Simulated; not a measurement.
A crystal relaxed with r2SCAN in a PAW code has space group Fm-3m (No. 225) and a = 6.692 Å.

```tsv
atom	site	x	y	z
Xx	4a	0.0000	0.0000	0.0000
Br	8c	0.2500	0.7500	0.7500
```

With r2SCAN the valence top lies at X and the conduction bottom at Γ, 0.19 eV higher; the smallest vertical gap, at X, is 1.37 eV. HSE06 gives an indirect gap of 0.69 eV, from X to Γ; the least direct gap is 1.94 eV at Γ. PBE gives no gap: the lowest nominally empty band dips 0.38 eV below the top of the last filled one (its bottom at Γ, the top at X), so the cell is a metal or semimetal at this level. Meshes: r2SCAN 6×6×6, HSE06 4×4×4, PBE 6×6×6.

Question: Which element is Xx?
A. Zn
B. Hg
C. Mg
D. Cd

Answer: A. Xx is Zn: ZnBr2 (fluorite). Zn is surrounded by 8 Br at 2.90 Å; Br is surrounded by 4 Zn at 2.90 Å.

No spin polarisation. The prototype was imposed, so other structures may be more stable.

Spin-orbit coupling is left out.

The meshes of the hybrids are coarse, so their gaps aren't converged to the digits shown.

Timing: 6 timed runs behind this (inputs of 3 atoms) needed 0.89 to 24 s of wall time each (median 4.4 s), on 2 threads (processor not recorded). For example: PBE band structure, 1.5 s; r2SCAN single point, 2.4 s; PBE relaxation, 7.3 s; HSE06 single point, 24 s. This isn't a like-for-like benchmark. The program was a development build.
